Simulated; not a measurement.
Theory: DFT PBE, scalar-relativistic, plane waves, PAW. Each cell gets a short relaxation within its symmetry: 420 eV, a coarse mesh through Γ, smearing of 0.2 eV, at most 16 steps to 0.08 eV/Å and 0.8 GPa. Magnetic atoms start with parallel moments. Energies are free energies per atom, good to about 0.1 eV/atom between metallic cells, end volumes are rough, and groups of ends are read at 0.1 Å.

These relaxed cells of CoSi both derive from the bcc lattice, more or less distorted, and differ in how Co and Si are arranged on its sites.

Cell 1.

```
Co Si
1.0
     2.78335    0.00000    0.00000
     0.00000    2.78335    0.00000
     0.00000    0.00000    2.78335
Co Si
1 1
Direct
  0.50000 0.50000 0.50000
  0.00000 0.00000 0.00000
```

Cell 2.

```
Co Si
1.0
     0.00000    2.83149    2.83149
     2.83149    0.00000    2.83149
     2.83149    2.83149    0.00000
Co Si
2 2
Direct
  0.25000 0.25000 0.25000
  0.00000 0.00000 0.00000
  0.50000 0.50000 0.50000
  0.75000 0.75000 0.75000
```

Problem. Which of the two orders is favoured, and by what margin per atom?

Solution. Cell 1 (Pm-3m) is lower; cell 2 (Fd-3m) lies about 0.48 eV/atom higher. Cell 1, 10.8 Å³/atom: around Co lie 8 Si at 2.41 Å and 6 Co at 2.78 Å; Si is surrounded by 8 Co at 2.41 Å and 6 Si at 2.78 Å. Cell 2, 11.4 Å³/atom: Co has 4 Co at 2.45 Å, 4 Si at 2.45 Å and 6 Si at 2.83 Å; Si is surrounded by 4 Co at 2.45 Å, 4 Si at 2.45 Å and 6 Co at 2.83 Å. Another cell of the search lies lower still, by about 0.20 eV/atom.

Other magnetic orders may lie lower. Cells relaxed within their symmetry can be saddle points. Other orderings may lie lower.

Timing: of two of the runs behind this (PBE cell relaxation; inputs of 2 to 4 atoms), the shorter took 18 s of wall time and the longer 49 s, on one thread of Intel Xeon at 2.5 GHz (Skylake/Cascade Lake). Launch command: `dft run input.yaml --threads 1 --pin off --max-ram 2560MiB --backend cpu --events-out ev --progress --plain --runs-dir out`. The hosts were shared with other jobs. The program was a development build.
